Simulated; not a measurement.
Free-standing sheet of LaSCl:

```
La S Cl
1.0
     4.09540    0.00000    0.00000
    -2.04770    3.54672    0.00000
     0.00000    0.00000   32.00000
La S Cl
1 1 1
Direct
  0.00000 0.00000 0.50470
  0.33333 0.66667 0.54949
  0.33333 0.66667 0.44581
```

Computed with DFT PBE+D3(BJ), scalar-relativistic, plane waves, PAW. Plane waves to 420 eV, a k mesh through Γ of 6×6×1 on the computed 3-atom cell and Gaussian smearing (0.02 eV); no spin polarisation. No periodic images along c.

Without a field its gap is 2.72 eV.

(1) An external electric field is applied along +c with the atoms held. How do the gap, the energy and the largest force respond?

All gaps are read on the mesh alone; along a band path they come out up to 0.06 eV smaller.

Spin-orbit coupling is left out, which matters for the bands of heavy elements. Empty f levels come out too low without a Hubbard U and can form the conduction band's edge or flat bands above it. The sheet is a generated trial structure of the 1H type, which may not exist.

## Answers

(1) 
```tsv
field (V/Å)	gap	ΔE (meV/cell)	largest force (eV/Å)
-0.20	2.75 eV	-16.3	0.121
+0.10	2.71 eV	2.7	0.059
+0.20	2.69 eV	1.7	0.118
+0.35	2.67 eV	-6.5	0.207
```

The energies follow ΔE = −p·F − ½·α·F² with |p| = 0.045 e·Å and α = 0.363 e·Å²/V a cell (5.2 Å³ as a polarisability volume), for clamped atoms.

Wall time of the runs with 3 atoms in the input: PBE+D3(BJ) cell relaxation, 8.6 s; PBE+D3(BJ) single point (4 runs), 8.8 s each. They ran on 2 threads of Arm Neoverse V1. Launch command: `dft run input.yaml --threads 2 --pin off --max-ram 5632MiB --backend cpu --events-out ev --progress --plain --runs-dir out`. Each time covers all that its run computed. The hosts were shared, and the program was a development build.
